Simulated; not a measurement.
**BeBr2, single run**

The command:

```bash
dft run input.yaml --threads 1 --pin off --max-ram 2560MiB --backend cpu --events-out ev --progress --plain --runs-dir out
```

The input file (plane waves):

```yaml
crystal:
  lattice:
    - [0.0, 0.0, 5.466438]
    - [5.527095, 0.0, 0.0]
    - [2.763547, 5.128119, -2.733219]
  atoms:
    - { symbol: Br, position: [0.11171, 0.09529, 0.22342] }
    - { symbol: Br, position: [0.88829, 0.90471, 0.77658] }
    - { symbol: Br, position: [0.38829, 0.31871, 0.77658] }
    - { symbol: Br, position: [0.61171, 0.68129, 0.22342] }
    - { symbol: Be, position: [0.25, 0.0, 0.0] }
    - { symbol: Be, position: [0.75, 0.0, 0.0] }
kpoints:
  mp_grid: { grid: [4, 4, 4], shift: [0, 0, 0] }
magnetization:
  spin_polarizeds: true
scf:
  occupations: { method: fermi_dirac, width: 0.021 }
  max_iter: 75
hamiltonian:
  pseudopotentials: { kind: paw }
  xc: pbesol
basis:
  ecutwfc: 420
total_charge: -1.0
output:
  forces: true
  stress: true
  eigenvalues: true
```

Origin of the cell: a known structure type with other elements, at an estimated volume, so it need not be a known compound.

Output:

```
Error: YAML parse error: error: line 16 column 3: unknown field `spin_polarizeds`, expected one of spin_polarized, noncollinear, spin_orbit, initial_magnetization, per_species, retry_lost_moments, magnetic_field, spin_locking, spin_spiral
  --> <input>:16:3
   |
14 |   mp_grid: { grid: [4, 4, 4], shift: [0, 0, 0] }
15 | magnetization:
16 |   spin_polarizeds: true
   |   ^ unknown field `spin_polarizeds`, expected one of spin_polarized, noncollinear, spin_orbit, initial_magnetization, per_species, retry_lost_moments, magnetic_field, spin_locking, spin_spiral
17 | scf:
18 |   occupations: { method: fermi_dirac, width: 0.021 }
   |
```

Task: What went wrong?

Result: It holds a misspelt key: `magnetization.spin_polarized` typed as spin_polarizeds. The input was rejected before any iteration.

The run behind this (6 atoms in its input) lasted 0.02 s of wall time on one thread of Intel Xeon 6975P-C (Granite Rapids). The host was shared with other jobs. The program was a development build.
